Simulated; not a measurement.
input.yaml

```yaml
crystal:
  lattice:
    - [0.0, 1.711423099, 1.711423099]
    - [1.711423099, 0.0, 1.711423099]
    - [1.711423099, 1.711423099, 0.0]
  atoms:
    - { symbol: Co, position: [0.0, 0.0, 0.0], spin: 1.673 }
hamiltonian:
  xc: pbesol
  pseudopotentials:
    kind: paw
    paw:
      Co: "pseudopotentials/Co.paw"
basis:
  ecutwfc: 420
  fft_grid_basis: typed
kpoints:
  mp_grid: { grid: [17, 17, 17], shift: [0, 0, 0] }
magnetization:
  spin_polarized: true
scf:
  occupations: { method: fermi_dirac, width: 0.05 }
  lower_state_search: "off"
output:
  stress: true
  write_density: true
  write_potential: true
  elf: true
  volumetric_format: npy
```

and its output:

```
Warning: the record states the generating functional pbe (its physics header spells it `PBE`), which answers neither for hamiltonian.xc's functional nor for the pbesol family's — results may be inconsistent (PPs are generated against a specific XC)
Engine: dft, aarch64-unknown-linux-gnu
Pseudopotentials: kind: paw
Pseudopotential: Co, paw, valence charge 17, recommended cutoff 420 eV (normal) 
Functional definition: PBEsol
  exchange = pbesol_x
  correlation = pbesol_c
Crystal: 1 atoms, lattice volume = 10.025 Å³
Basis set: ecut = 420 eV, 181 PW (Γ)
Bands: 14, of which v1, the nominal top of the filled ones, is band 9 counted from 1 (8 counted from 0)
Symmetry: 48 space group operations
Space group: Fm-3m (ITA 225), of the structure as read, at distance tolerance 2.2e-5 Å
Magnetic group: BNS 225.116 (UNI 1618), of the structure as read, at distance tolerance 2.2e-5 Å
k-points: 165 of 4913
Non-local potential: Co, projectors of the file, l = 0: 3, l = 1: 2, l = 2: 3, l = 3: 1
PAW form: soft (Blöchl's): semilocal exchange-correlation on the pseudo side does not see the compensation charge
PAW frozen core: Co, regenerated for the run's functional, and the local potential with it (the file was generated under x = pbe(κ = 0.804, μ = 0.2195149727645171), c = pbe(β = 0.06672455060314922))
PAW one-centre angular grid: Co, 590 points (default); XC on 64 Gauss nodes
Initial density: superposition of atomic densities (chi_scale 0.1, normalization cell)
Starting moments: Σ|m| = 1.673 μB on 1 of 1 site
Initial wavefunctions: pseudopotential atomic-orbital guess
Functional: x = pbesol(κ = 0.804, μ = 0.12345679012345678), c = pbesol(β = 0.046)
iter 1 solved again at ethr=2.11e-3 eV; its pass at ethr=3.10e-3 eV (dr2=3.58e-1 eV) is discarded
SCF iter   1: F=—  HF=-5092.968490 eV  |F-HF|=—  |Δ(HF+E_count)|=         —  Δρ=6.45e-2 (↑2.58e-2 ↓6.45e-2)  dr2=3.58e-1  dr2_m=6.70e-2  M=1.498 μB ∫|m|=1.526 μB  β_m=0.30  ethr=2.11e-3  ⟨swp⟩=1.0  Hψ=30237  notcnv=0
SCF iter   2: F=—  HF=-5092.928970 eV  |F-HF|=—  |Δ(HF+E_count)|=   3.95e-2  Δρ=2.95e-2 (↑2.95e-2 ↓1.97e-2)  dr2=9.73e-3  dr2_m=5.30e-2  M=1.511 μB ∫|m|=1.557 μB  β_m=1.00  ethr=2.11e-3  ⟨swp⟩=2.6  Hψ=8184  notcnv=0
SCF iter   3: F=—  HF=-5092.933838 eV  |F-HF|=—  |Δ(HF+E_count)|=   4.87e-3  Δρ=9.81e-3 (↑5.15e-3 ↓9.81e-3)  dr2=2.67e-3  dr2_m=4.48e-3  M=1.507 μB ∫|m|=1.598 μB  β_m=1.00  ethr=5.72e-5  ⟨swp⟩=2.1  Hψ=10627  notcnv=0  defer=143
SCF iter   4: F=—  HF=-5092.940555 eV  |F-HF|=—  |Δ(HF+E_count)|=   6.72e-3  Δρ=4.46e-3 (↑4.46e-3 ↓6.55e-4)  dr2=9.85e-4  dr2_m=5.54e-4  M=1.513 μB ∫|m|=1.615 μB  β_m=1.00  ethr=1.57e-5  ⟨swp⟩=2.0  Hψ=8936  notcnv=0  defer=145
SCF iter   5: F=—  HF=-5092.949174 eV  |F-HF|=—  |Δ(HF+E_count)|=   8.62e-3  Δρ=3.08e-3 (↑3.08e-3 ↓8.21e-4)  dr2=3.67e-4  dr2_m=3.14e-4  M=1.520 μB ∫|m|=1.626 μB  β_m=1.00  ethr=5.80e-6  ⟨swp⟩=2.2  Hψ=6916  notcnv=0  defer=145
SCF iter   6: F=—  HF=-5092.954542 eV  |F-HF|=—  |Δ(HF+E_count)|=   5.37e-3  Δρ=1.71e-3 (↑1.71e-3 ↓1.12e-3)  dr2=2.36e-5  dr2_m=1.80e-4  M=1.526 μB ∫|m|=1.635 μB  β_m=0.30  ethr=2.16e-6  ⟨swp⟩=2.1  Hψ=5391  notcnv=0  defer=145
Mixer restart at iter 6: flushing history
spin-set hold released at iteration 6 (site moments contracting): the magnetisation degrees of freedom join the quasi-Newton model from the next iteration; the mixer history was flushed
SCF iter   7: F=—  HF=-5092.958280 eV  |F-HF|=—  |Δ(HF+E_count)|=   3.74e-3  Δρ=2.12e-3 (↑2.12e-3 ↓1.90e-3)  dr2=6.04e-6  dr2_m=3.65e-4  M=1.532 μB ∫|m|=1.641 μB  β_m=0.63  ethr=1.39e-7  ⟨swp⟩=2.0  Hψ=7246  notcnv=0  defer=145
SCF iter   8: F=—  HF=-5092.962499 eV  |F-HF|=—  |Δ(HF+E_count)|=   4.22e-3  Δρ=2.97e-3 (↑2.97e-3 ↓2.05e-3)  dr2=5.15e-5  dr2_m=5.73e-4  M=1.553 μB ∫|m|=1.668 μB  β_m=0.82  ethr=3.55e-8  ⟨swp⟩=3.0  Hψ=9650  notcnv=0  defer=145
SCF iter   9: F=—  HF=-5092.963322 eV  |F-HF|=—  |Δ(HF+E_count)|=   8.23e-4  Δρ=3.97e-3 (↑3.67e-3 ↓3.97e-3)  dr2=3.02e-3  dr2_m=3.45e-6  M=1.566 μB ∫|m|=1.681 μB  β_m=0.55  ethr=3.55e-8  ⟨swp⟩=3.0  Hψ=10831  notcnv=0  defer=145  recentre
SCF iter  10: F=—  HF=-5092.962606 eV  |F-HF|=—  |Δ(HF+E_count)|=   7.16e-4  Δρ=3.15e-4 (↑1.62e-4 ↓3.15e-4)  dr2=3.07e-6  dr2_m=4.39e-6  M=1.567 μB ∫|m|=1.683 μB  β_m=0.65  ethr=3.55e-8  ⟨swp⟩=3.1  Hψ=10519  notcnv=0  defer=146
SCF iter  11: F=—  HF=-5092.962610 eV  |F-HF|=—  |Δ(HF+E_count)|=   3.96e-6  Δρ=7.63e-5 (↑5.19e-5 ↓7.63e-5)  dr2=2.02e-7  dr2_m=2.98e-7  M=1.566 μB ∫|m|=1.682 μB  β_m=0.82  ethr=1.81e-8  ⟨swp⟩=2.0  Hψ=5609  notcnv=0  defer=146
SCF iter  12: F=-5092.962611 eV  HF=-5092.962611 eV  |F-HF|=1.70e-9  |Δ(HF+E_count)|=   2.84e-7  Δρ=5.00e-6 (↑2.89e-6 ↓5.00e-6)  dr2=2.08e-9  dr2_m=6.73e-10  M=1.565 μB ∫|m|=1.681 μB  ethr=5.88e-10  ⟨swp⟩=9.2  Hψ=26612  notcnv=0
SCF 1 converged in 12 iterations: F = -5092.962611 eV  dr2 = 2.08e-9
SCF converged after 12 iterations
Magnetization: 1.5651 μB (9.2825 up, 7.7175 down)
Absolute magnetization: 1.6816 μB (∫|ρ↑−ρ↓|, with the PAW one-centre terms)
Spin contamination: 0.0194 ħ² per cell (⟨S²⟩ above its minimum at these occupations)
Per-site moments (μB) at R_I (Å): [(1.6188290581191302, 0.9983810749953117)]
Free energy (F): -5092.962611 eV
Harris-Foulkes:  -5092.962611 eV  (|F-HF|=1.70e-9)
Internal energy: -5092.952654 eV  (E = F + TS)
E sigma→0 (E₀):  -5092.957632 eV
Entropy (-TS):   -0.009957 eV (-9.957 meV/atom)
Fermi energy:    20.432878 eV
--- Per-component energies (eV) ---
  E_band       = -215.933023
  E_kinetic    = 456.270685
  E_local      = -2718.238597  (includes V_loc(G=0)·N_el)
  E_nonlocal   = 455.614428
  E_hartree    = 1141.795925
  E_xc         = -158.656497
  E_vxc        = -205.723332  (∫ρ·V_xc dr)
  E_paw        = -1482.788716  (= ΣΔE_a)
  E_vpaw       = -487.451285  (= ΣTr[D̂ρ^β])
  E_aug_tail   = 0.000115  (compensation charges beyond the density's cutoff)
  E_ewald      = -2787.138416
  E_core_change = 0.188419  (= ΣΔE_core)
  E_smearing   = -0.009957  (= −TS)
  E_closure    = 0.000000  (closes the sum)
  Σ components = -5092.962611   (vs F -5092.962611, Δ=0.00e0)
--- Stress (GPa, compression-positive) ---
       10.037279       0.000000       0.000000
        0.000000      10.037279      -0.000000
       -0.000000       0.000000      10.037279
  P = ⅓ Tr σ = 10.0373 GPa (100.373 kbar)
--- Band table (eV; the first three rows and the last of 330) ---
  k-point 0 ↑: bands = ["-75.4304", "-38.5749", "-38.5749", "-38.5749", "10.7877", "17.6120", "17.6120", "17.6120", "18.8780", "18.8780", "43.8070", "48.6857", "48.6857", "48.6857"]
  k-point 1 ↑: bands = ["-75.4277", "-38.5898", "-38.5770", "-38.5770", "10.9345", "17.5663", "17.6504", "17.6504", "18.8609", "18.8609", "43.5657", "47.0301", "48.4661", "48.4661"]
  k-point 2 ↑: bands = ["-75.4201", "-38.6322", "-38.5827", "-38.5827", "11.3652", "17.4454", "17.7467", "17.7467", "18.8286", "18.8286", "42.1524", "45.3985", "48.0060", "48.0060"]
  k-point 164 ↓: bands = ["-73.3592", "-36.9650", "-36.9362", "-36.8161", "16.9328", "17.8740", "18.1803", "20.5584", "21.9038", "28.5669", "30.0014", "32.2300", "33.6334", "50.9075"]
```

The PBEsol equation of state behind this took 2.9 s of wall time on 2 threads (processor not recorded). The program was a development build.
